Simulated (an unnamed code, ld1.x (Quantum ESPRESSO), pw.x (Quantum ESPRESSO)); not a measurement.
# rhodium (Rh): does the PAW potential hold in the solid?

* Element: Rh (Z = 45)
* Generator: ld1.x (Quantum ESPRESSO) 7.5
* Type: PAW
* Functional: PBE
* Relativity: scalar-relativistic
* Frozen core: [Ar] 3d10 4s2
* Valence charge: 15
* Reference configuration: 4p6 4d8 5s1 5p0
* Partial waves: 5s (bound): rcut 2.30, rcutus 2.55 bohr; 5s channel at 0.2 Ry: rcut 2.30, rcutus 2.55 bohr; 4p (bound): rcut 1.45, rcutus 1.55 bohr; 5p (bound, empty): rcut 1.45, rcutus 1.55 bohr; 4d (bound): rcut 1.80, rcutus 2.15 bohr; 4d channel at 0.05 Ry: rcut 1.80, rcutus 2.15 bohr
* Local potential: all-electron potential smoothed inside 2.00 bohr (lloc = -1)
* Core correction: Bessel-smoothed model core, default radius (core density twice the valence density)
* Augmentation charge: PSQ, inside the norm-conserving radii

Crystal test: bcc Rh in pw.x 7.5, no spin, 15³ k-points, Fermi–Dirac smearing 0.01 Ry, cutoffs 75/600 Ry. The reference is all-electron LAPW (unnamed code) with the same functional, mesh and smearing; V0 and B0 come from Birch–Murnaghan fits to the pressures at five volumes. Errors are pseudo minus all-electron; Δ is the rms difference of the E(V) curves that follow from these fits, minima aligned, over ±6 % about the mean V0. Mesh and smearing are coarse, so the numbers serve the comparison and aren't converged zero-temperature values; the lattice is a test structure that the element need not adopt.

| V (Å³/atom) | P all-electron (GPa) | P pseudo (GPa) |
| --- | --- | --- |
| 13.809 | 13.17 | 15.38 |
| 14.173 | 5.98 | 7.95 |
| 14.536 | -0.18 | 1.56 |
| 14.899 | -5.45 | -3.90 |
| 15.263 | -9.97 | -8.57 |

All-electron: a0 = 3.074 Å (V0 = 14.52 Å³/atom), B0 = 228.7 GPa.

Pseudopotential: mean pressure error (GPa): +1.77; a0 (Å): 3.082; a0 error (%): +0.25; B0 error (%): -0.4; Δ (meV/atom): 5.5. Atomic configuration tests: test run stopped at test 5 of 7 (negative rho).

Q: At the middle volume, how do free energy and pressure move when the wave cutoff is lowered (ecutrho held at 600 Ry)?

A:

```tsv
cutoff (Ry)	shift of F (meV/atom)	shift of P (GPa)
34	+246.8	-8.48
45	+62.0	-1.59
60	+4.1	-0.27
```

Input at the middle volume:

```
&control
  calculation='scf', prefix='x', pseudo_dir='./', outdir='./tmp', tstress=.true., disk_io='none'
/
&system
  ibrav=0, nat=1, ntyp=1, ecutwfc=75, ecutrho=600, nbnd=15,
  occupations='smearing', smearing='fd', degauss=0.01
/
&electrons
  conv_thr=1e-09, mixing_beta=0.4, electron_maxstep=70
/
ATOMIC_SPECIES
Rh 1.0 Rh.UPF
CELL_PARAMETERS angstrom
  -1.53742867 1.53742867 1.53742867
  1.53742867 -1.53742867 1.53742867
  1.53742867 1.53742867 -1.53742867
ATOMIC_POSITIONS crystal
Rh 0.0000 0.0000 0.0000
K_POINTS automatic
15 15 15 0 0 0
```

```bash
pw.x < Rh.scf.in > Rh.scf.out
```

Lines of the output:

```
Message from routine setup:
     using ibrav=0 with symmetry is DISCOURAGED, use correct ibrav instead
     lattice parameter (alat)  =       5.0322  a.u.
     unit-cell volume          =      98.0938 (a.u.)^3
     number of electrons       =        15.00
     number of Kohn-Sham states=           15
     kinetic-energy cutoff     =      75.0000  Ry
     charge density cutoff     =     600.0000  Ry
     scf convergence threshold =      1.0E-09
     Exchange-correlation= SLA  PW   PBX  PBC
     number of k points=   120  Fermi-Dirac smearing, width (Ry)=  0.0100
     iteration #  1     ecut=    75.00 Ry     beta= 0.40
     total energy              =    -415.24997990 Ry
     estimated scf accuracy    <       0.10674724 Ry
     iteration #  2     ecut=    75.00 Ry     beta= 0.40
     total energy              =    -415.26762303 Ry
     estimated scf accuracy    <       0.00193313 Ry
     iteration #  3     ecut=    75.00 Ry     beta= 0.40
     total energy              =    -415.26766819 Ry
     estimated scf accuracy    <       0.00103742 Ry
     iteration #  4     ecut=    75.00 Ry     beta= 0.40
     total energy              =    -415.26769427 Ry
     estimated scf accuracy    <       0.00002998 Ry
     iteration #  5     ecut=    75.00 Ry     beta= 0.40
     total energy              =    -415.26770392 Ry
     estimated scf accuracy    <       0.00000059 Ry
     iteration #  6     ecut=    75.00 Ry     beta= 0.40
     total energy              =    -415.26770434 Ry
     estimated scf accuracy    <       0.00000036 Ry
     iteration #  7     ecut=    75.00 Ry     beta= 0.40
     total energy              =    -415.26770439 Ry
     estimated scf accuracy    <       0.00000006 Ry
     iteration #  8     ecut=    75.00 Ry     beta= 0.40
     total energy              =    -415.26770439 Ry
     estimated scf accuracy    <       0.00000001 Ry
     iteration #  9     ecut=    75.00 Ry     beta= 0.40
     total energy              =    -415.26770440 Ry
     estimated scf accuracy    <       0.00000005 Ry
     iteration # 10     ecut=    75.00 Ry     beta= 0.40
     total energy              =    -415.26770440 Ry
     estimated scf accuracy    <       0.00000002 Ry
     iteration # 11     ecut=    75.00 Ry     beta= 0.40
     total energy              =    -415.26770440 Ry
     estimated scf accuracy    <          5.7E-09 Ry
     iteration # 12     ecut=    75.00 Ry     beta= 0.40
     total energy              =    -415.26770440 Ry
     estimated scf accuracy    <          5.3E-09 Ry
     iteration # 13     ecut=    75.00 Ry     beta= 0.40
     the Fermi energy is    19.6581 ev
!    total energy              =    -415.26770440 Ry
     estimated scf accuracy    <          2.1E-10 Ry
     smearing contrib. (-TS)   =      -0.00975385 Ry
     The total energy is F=E-TS. E is the sum of the following terms:
     one-electron contribution =     -24.08066292 Ry
     hartree contribution      =      26.87348794 Ry
     xc contribution           =     -81.09460129 Ry
     ewald contribution        =    -140.91868942 Ry
     one-center paw contrib.   =    -196.03748486 Ry
     convergence has been achieved in  13 iterations
          total   stress  (Ry/bohr**3)                   (kbar)     P=       15.61
     Message from routine punch:
     Nothing written, as per user request (disk_io='none')
```

The run at the middle volume (120 k-points, 13 iterations) took about 47 s on one core of a shared host (Neoverse-V1, 32 threads, 247 GiB, load 24).
